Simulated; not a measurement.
A crystal relaxed with r2SCAN in a PAW code has space group F-43m (No. 216) and a = 5.987 Å.

```tsv
atom	site	x	y	z
Xx	4a	0.0000	0.0000	0.0000
Cl	4d	0.2500	0.2500	0.7500
```

The r2SCAN gap is direct at Γ: 1.65 eV. With HSE06 the gap is 2.71 eV and direct, at Γ. Meshes: r2SCAN 8×8×8, HSE06 6×6×6. r2SCAN's ε∞ is 3.5 in all directions.

**Question.** Which element is Xx?
A. Li
B. Au
C. Ag
D. Cu

**Answer.** C. Xx is Ag: AgCl (zincblende). Ag has 4 Cl at 2.59 Å; Cl has 4 Ag at 2.59 Å.

The cell comes from a prototype generator: it can be a known phase or a hypothetical one. Spin polarisation is off.

Spin-orbit coupling is left out.

The meshes of the hybrids are coarse, so their gaps aren't converged to the digits shown.

Run times: 8 timed runs behind this (inputs of 2 atoms) took 2.1 to 59 s of wall time each (median 9.6 s), on 2 threads of Arm Neoverse V1. The hosts were shared, and the program was a development build.
